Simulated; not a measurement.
The calculation used DFT PBE, scalar-relativistic, plane waves, PAW. Settings: cutoff 420 eV, Γ-centred meshes spaced at most about 0.3 Å⁻¹, and about 0.25 Å⁻¹ or finer for metals (2π included), Gaussian smearing. No spin polarisation.

Temperature and zero-point effects are left out.

Two relaxed structures of InSbTe3:

A.

```cif
data_structure
_symmetry_space_group_name_H-M 'Pm-3m'
_symmetry_Int_Tables_number 221
_cell_length_a 5.8147
_cell_length_b 5.8147
_cell_length_c 5.8147
_cell_angle_alpha 90.000
_cell_angle_beta 90.000
_cell_angle_gamma 90.000
_cell_volume 196.59
loop_
_atom_site_label
_atom_site_type_symbol
_atom_site_symmetry_multiplicity
_atom_site_Wyckoff_symbol
_atom_site_fract_x
_atom_site_fract_y
_atom_site_fract_z
_atom_site_occupancy
In1 In 1 b 0.50000 0.50000 0.50000 1
Sb1 Sb 1 a 0.00000 0.00000 0.00000 1
Te1 Te 3 d 0.50000 0.00000 0.00000 1
```

B.

```cif
data_structure
_symmetry_space_group_name_H-M 'Pm-3m'
_symmetry_Int_Tables_number 221
_cell_length_a 5.6214
_cell_length_b 5.6214
_cell_length_c 5.6214
_cell_angle_alpha 90.000
_cell_angle_beta 90.000
_cell_angle_gamma 90.000
_cell_volume 177.64
loop_
_atom_site_label
_atom_site_type_symbol
_atom_site_symmetry_multiplicity
_atom_site_Wyckoff_symbol
_atom_site_fract_x
_atom_site_fract_y
_atom_site_fract_z
_atom_site_occupancy
In1 In 1 b 0.50000 0.50000 0.50000 1
Sb1 Sb 1 a 0.00000 0.00000 0.00000 1
Te1 Te 3 c 0.00000 0.50000 0.50000 1
```

**Question.** Which placement of the atoms is lower in energy, and by how much?

**Answer.** A is lower, by 258 meV/atom. The two share one framework of sites and differ in which element sits where. A has the cubic perovskite type, space group Pm-3m (No. 221), 39.3 Å³/atom and no gap on its mesh; B has the cubic perovskite type, space group Pm-3m (No. 221), 35.5 Å³/atom and no gap. Counting Te atoms around In and Sb (those within 1.25 times the shortest such distance or 1.15 times the sum of covalent radii, 1.27 where that leaves under three; the shortest distance is added where it exceeds 1.18 times the sum of covalent radii), A has In 12 from 4.1 Å, Sb 6 and B has In 6, Sb 12 from 4.0 Å. The lower one is the more open, so pressure narrows the difference. Even the lower one lies +0.28 eV/atom against the reference forms of the elements (uncorrected), so neither is stable at this level. Both come from invented guesses. The lowest form computed isn't among them: it has space group P3m1 (No. 156), 34.1 Å³/atom and lies 0.47 eV/atom below the best shown.

These runs have no spin–orbit coupling, which can matter for Sb and Te.
